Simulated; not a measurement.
Zincblende LaAs, relaxed with r2SCAN in a PAW code: space group F-43m (No. 216), cubic; a = 6.800 Å in the conventional setting, 39.31 Å³ an atom. La has 4 As at 2.94 Å; As has 4 La at 2.94 Å. The cell was then strained (x, y and z are the cube axes), with the atoms relaxed again; stress is positive in compression. Values at 0 K without nuclear motion; spin polarisation is off, and the phase may be a hypothetical one.

- Uniaxial +1.03 % along x, other directions held: r2SCAN's stress changes by -0.48 GPa along the strain and -0.43 GPa across it.
- Isotropic -1.95 % on every length: the pressure changes by +2.93 GPa, and the HSE06 gap (W) goes from 2.006 to 1.946 eV.
- Epitaxial strain of -1.23 % in the (001) plane: the free normal strain is +2.16 % and the in-plane stress changes by +0.18 GPa.
- Uniaxial strain of +1.92 % along [111], atoms relaxed: the xy stress changes by -0.132 GPa.

**Question.** Estimate C₁₁, C₁₂ and the bulk modulus from the uniaxial step.

**Answer.** With compression positive, C₁₁ ≈ −Δσ∥/ε = (+0.48)/(+0.0103) = 47 GPa and C₁₂ ≈ (+0.43)/(+0.0103) = 42 GPa; B = (C₁₁ + 2C₁₂)/3 = 43 GPa. A one-sided step carries third-order terms: it reads low by some per cent.

**Question.** What bulk modulus does the isotropic step give?

**Answer.** Δ ln V = 3 ln(0.9805) = -0.0591, so B ≈ −ΔP/Δ ln V = 50 GPa, against 43 GPa from C₁₁ and C₁₂; one-sided steps of finite size carry third-order terms.

**Question.** Give the volume deformation potential of that gap and its pressure coefficient.

**Answer.** a_V = ΔE_g/Δ ln V = (-0.060)/(-0.0591) = +1.02 eV; dE_g/dP = −a_V/B = -20 meV/GPa, with HSE06's gap and r2SCAN's modulus.

**Question.** What do the film's normal strain and stress say about the elastic constants?

**Answer.** ε⊥/ε∥ = (+0.0216)/(-0.0123) = -1.76, which linear elasticity sets to −2C₁₂/C₁₁ = -1.79 from the uniaxial step. The biaxial modulus is M = −Δσ/ε∥ = 15 GPa (C₁₁ + C₁₂ − 2C₁₂²/C₁₁ = 14 GPa).

**Question.** How much elastic energy does the film store, with 39.31 Å³ an atom?

**Answer.** u = M ε∥² = −Δσ ε∥ = -0.18 × (-0.0123) = 0.0022 GPa, and 1 GPa Å³ is 6.2415 meV: 0.54 meV an atom. The total energies of the two runs differ by 0.49 meV an atom.

**Question.** Estimate C₄₄.

**Answer.** A strain ε along [111] has ε_xy = ε/3 = +0.00640, an engineering shear of 2ε/3, so C₄₄ ≈ −Δσ_xy/(2ε/3) = 10 GPa, atoms relaxed.

The runs are scalar-relativistic, without spin-orbit coupling.

Where an edge lies off the special points, it is a point of the mesh or the k point where a search put PBE's edge or least direct gap, reused for the other functionals, whose own edges may lie a little apart.

The meshes of the hybrids are coarse, so their gaps aren't converged to the digits shown.

Run times: 11 timed runs behind this (inputs of 2 atoms) took 3 to 49 s of wall time each (median 9.1 s), on 2 to 4 threads of Arm Neoverse V1 (where recorded). Of these: PBE band structure, 3.4 s on 2 threads; r2SCAN single point (5 runs), 3 to 9.1 s each on 2 to 4 threads; PBE relaxation, 11 s on 2 threads; r2SCAN relaxation, 11 s on 2 threads; HSE06 single point (2 runs), 47 to 49 s each on 2 to 4 threads. Launch command of the longest: `dft run input.yaml --threads 2 --pin off --max-ram 2211MiB --backend cpu --events-out ev --progress --plain --runs-dir out`. Each time covers all that its run computed. Some hosts were shared with other jobs. The program was a development build.
